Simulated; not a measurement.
BeH$_{2}$ (I-43m) at 2 levels of theory

One geometry, relaxed with PBE; plane waves with PAW potentials, scalar-relativistic. No spin polarisation. Gaps are the least over mesh and band path; pressure is positive in compression.

```yaml
crystal:
  lattice:
    - [-3.57995, 3.57995, 3.57995]
    - [3.57995, -3.57995, 3.57995]
    - [3.57995, 3.57995, -3.57995]
  atoms:
    - { symbol: Be, position: [0.25000, 0.75000, 0.50000] }
    - { symbol: Be, position: [0.50000, 0.75000, 0.25000] }
    - { symbol: Be, position: [0.25000, 0.50000, 0.75000] }
    - { symbol: Be, position: [0.75000, 0.25000, 0.50000] }
    - { symbol: Be, position: [0.50000, 0.25000, 0.75000] }
    - { symbol: Be, position: [0.75000, 0.50000, 0.25000] }
    - { symbol: H, position: [0.26647, 0.71031, 0.26647] }
    - { symbol: H, position: [0.28969, 0.55616, 0.55616] }
    - { symbol: H, position: [0.44384, 0.00000, 0.73353] }
    - { symbol: H, position: [0.00000, 0.73353, 0.44384] }
    - { symbol: H, position: [0.44384, 0.73353, 0.00000] }
    - { symbol: H, position: [0.73353, 0.00000, 0.44384] }
    - { symbol: H, position: [0.55616, 0.55616, 0.28969] }
    - { symbol: H, position: [0.00000, 0.44384, 0.73353] }
    - { symbol: H, position: [0.26647, 0.26647, 0.71031] }
    - { symbol: H, position: [0.55616, 0.28969, 0.55616] }
    - { symbol: H, position: [0.71031, 0.26647, 0.26647] }
    - { symbol: H, position: [0.73353, 0.44384, 0.00000] }
```

```
level  cutoff (eV)  k mesh  gap (eV)  pressure (GPa)
  PBE          420   6×6×6      5.30             0.0
```

Problem. What comes out on the same cell with r2SCAN?

Solution.
```json
{"level": "r2SCAN", "cutoff (eV)": "500", "k mesh": "6×6×6", "gap (eV)": "5.78", "pressure (GPa)": "-0.5"}
```

The cell was found from a structure generator's guess, not taken from experiment.

Wall time of the runs with 18 atoms in the input, where recorded: PBE cell relaxation, 17 s; PBE single point, 85 s; r2SCAN single point, 2.3 min. They ran on one thread of Arm Neoverse V1. Launch command: `dft run input.yaml --threads 1 --pin off --max-ram 2560MiB --backend cpu --events-out ev --progress --plain --runs-dir out`. Each time covers all that its run computed. The hosts were shared, so the times are rough. The program was a development build.
